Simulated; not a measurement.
## Relaxing ruthenium (dhcp)

Computed with DFT, PBEsol, plane waves (420 eV) with PAW, scalar-relativistic. (PAW data from PBE, frozen cores regenerated.)

k-point mesh 13×13×4, Fermi-Dirac smearing 0.1 eV, no spin polarisation. Cell and atoms relax.

Starting structure:

```cif
data_structure
_symmetry_space_group_name_H-M 'P 1'
_symmetry_Int_Tables_number 1
_cell_length_a 2.6763
_cell_length_b 2.6763
_cell_length_c 8.7408
_cell_angle_alpha 90.000
_cell_angle_beta 90.000
_cell_angle_gamma 120.000
_cell_volume 54.22
loop_
_atom_site_label
_atom_site_type_symbol
_atom_site_fract_x
_atom_site_fract_y
_atom_site_fract_z
_atom_site_occupancy
Ru1 Ru 0.00000 0.00000 0.00000 1
Ru2 Ru 0.00000 0.00000 0.50000 1
Ru3 Ru 0.33333 0.66667 0.25000 1
Ru4 Ru 0.66667 0.33333 0.75000 1
```

**Question.** What cell does the relaxation end in?

**Answer.** P6_3/mmc with a = 2.680 Å, c = 8.606 Å (c/a = 3.211); 13.38 Å³ per atom against 13.55 at the start (-1.3 %).

**Question.** How much energy does the relaxation gain?

**Answer.** 6.1 meV per atom.

The PBEsol relaxation behind this (4 atoms in its input) took 14 s of wall time on 2 threads of Arm Neoverse V1. Command: `dft run input.yaml --threads 2 --pin off --max-ram 5120MiB --backend cpu --events-out ev --progress --plain --runs-dir out`. The host was shared, so the time is rough. The program was a development build.
